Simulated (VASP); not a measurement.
A run of VASP 6.6.1:

Contents of INCAR:

```
SYSTEM = CrN
PREC = Accurate
ENCUT = 520
EDIFF = 1E-7
ISMEAR = 0
SIGMA = 0.05
LREAL = .FALSE.
LASPH = .TRUE.
NELM = 120
ALGO = Normal
ISIF = 2
LWAVE = .FALSE.
LCHARG = .FALSE.
LNONCOLLINEAR = .TRUE.
MAGMOM = -2.821 -0.104 1.127 0 0 0
LORBIT = 11
LMAXMIX = 4
LDAU = .TRUE.
LDAUTYPE = 2
LDAUL = 2 -1
LDAUU = 4 0
LDAUJ = 0 0
LDAUPRINT = 1
GGA = PS
NBANDS = 29
```

KPOINTS

```
regular mesh
0
G
  7 7 7
  0 0 0
```

File POSCAR:

```
CrN
1.0
    2.6064777300      0.0000000000      0.0000000000
    0.0000000000      2.6064777300      0.0000000000
    0.0000000000      0.0000000000      2.6064777300
Cr N
1 1
Direct
    0.0000000000      0.0000000000      0.0000000000
    0.5000000000      0.5000000000      0.5000000000
```

Potentials or basis: VASP PAW PBE potentials, release 64 (Cr_pv, N).

Command:

```sh
$ cat potpaw_PBE.64/Cr_pv/POTCAR potpaw_PBE.64/N/POTCAR > POTCAR
$ mpirun -np 1 vasp_ncl > vasp.out
```

Hardware: 1 thread of Intel(R) Xeon(R) 6975P-C (Granite Rapids), on a shared host.

**Question.** How long does it take, and how much memory?

**Answer.** Run time: 4.7 min on 1 thread of Intel(R) Xeon(R) 6975P-C (Granite Rapids), on a shared host, peak memory 0.27 GiB. Counts: scf iterations 69, k points 172.
